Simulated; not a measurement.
Theory: DFT PBE, scalar-relativistic, plane waves, PAW. All cells share a 420 eV cutoff and Γ-centred k meshes spaced about 0.3 Å⁻¹ or finer (0.25 for metals, 2π included). No spin polarisation.

All energies are static (0 K, no zero-point motion).

Two relaxed structures of CaHCl:

1. Space group Cmcm (No. 63), orthorhombic, a = 4.616 Å, b = 13.752 Å, c = 3.778 Å. Ca has 3 H at 2.14–2.21 Å, 1 Cl at 2.88 Å and 4 Cl at 3.08 Å; H is surrounded by 3 Ca at 2.14–2.21 Å, 2 H at 2.24 Å and 2 Cl at 2.92 Å; Cl is surrounded by 1 Ca at 2.88 Å, 2 H at 2.92 Å and 4 Ca at 3.08 Å.

2. Space group P6_3/mmc (No. 194), hexagonal, a = 3.845 Å, c = 8.170 Å. Ca is surrounded by 3 H at 2.22 Å and 6 Cl at 3.02 Å; around H lie 3 Ca at 2.22 Å and 6 Cl at 3.02 Å; Cl has 6 Ca at 3.02 Å and 6 H at 3.02 Å.

Question: Which would you expect to be lower, and how large is the difference?

Answer: Cell 2 is lower, by 63 meV/atom. Cell 1 has space group Cmcm (No. 63), 20.0 Å³/atom and a gap of 2.90 eV on its mesh; cell 2 has space group P6_3/mmc (No. 194), 17.4 Å³/atom and a gap of 3.73 eV. Counting Cl or H atoms around Ca (for each partner element, those within 1.25 times its shortest distance or 1.15 times the sum of covalent radii, where it is the nearest in units of that sum or under 1.3), cell 1 has Ca 8 and cell 2 has Ca 9. The denser one is the lower, and pressure would at first widen the difference. Both come from trial cells of a structure search, whose lowest cell (P4/nmm, 17.8 Å³/atom) lies 69 meV/atom below the lower of the two. The part of the Crystallography Open Database at hand lists CaHCl in space group No. 129, which no cell shown has.

Kohn–Sham gaps at this level usually fall short of measured ones. With hydrogen, zero-point motion can shift such differences by 10 meV/atom or more. With atoms moved at random, cell 2 came back. Cell 1 had no clear such test and can be a saddle point. Some candidate types were left out of the draw beforehand, so a known form may be missing.

Timing: 3 of the runs behind this (PBE cell relaxation; inputs of 6 atoms) took 9.3 to 50 s of wall time each, on one thread of Arm Neoverse V2. Launch command: `dft run input.yaml --threads 1 --pin off --max-ram 2560MiB --backend cpu --events-out ev --progress --plain --runs-dir out`. The hosts were shared, and the program was a development build.
